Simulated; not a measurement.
HgSe built on the rocksalt prototype, 2 atoms and 36 valence electrons in a cell of about 47 Å³, was run 5 times, each time on 2 threads of Arm Neoverse N1 (shared host). The times are single readings and vary with the host's load.

```
                 run  k mesh  irreducible k  cutoff (eV)  plane waves  bands  SCF iterations  wall time  peak host memory (GiB)
     relaxation, PBE   8×8×8             29          420          941     22              44       11 s                     0.4
  relaxation, r2SCAN   8×8×8             29          500         1243     22              34       22 s                    0.53
          bands, PBE   8×8×8             29          420          941     22               6      3.3 s                    0.38
single point, r2SCAN   8×8×8             29          500         1243     22               7      5.7 s                     0.5
 single point, HSE06   6×6×6             16          420          941     22              19       45 s                     1.6
```

The slowest run (single point, HSE06) took about 14 times as long as the quickest (bands, PBE).
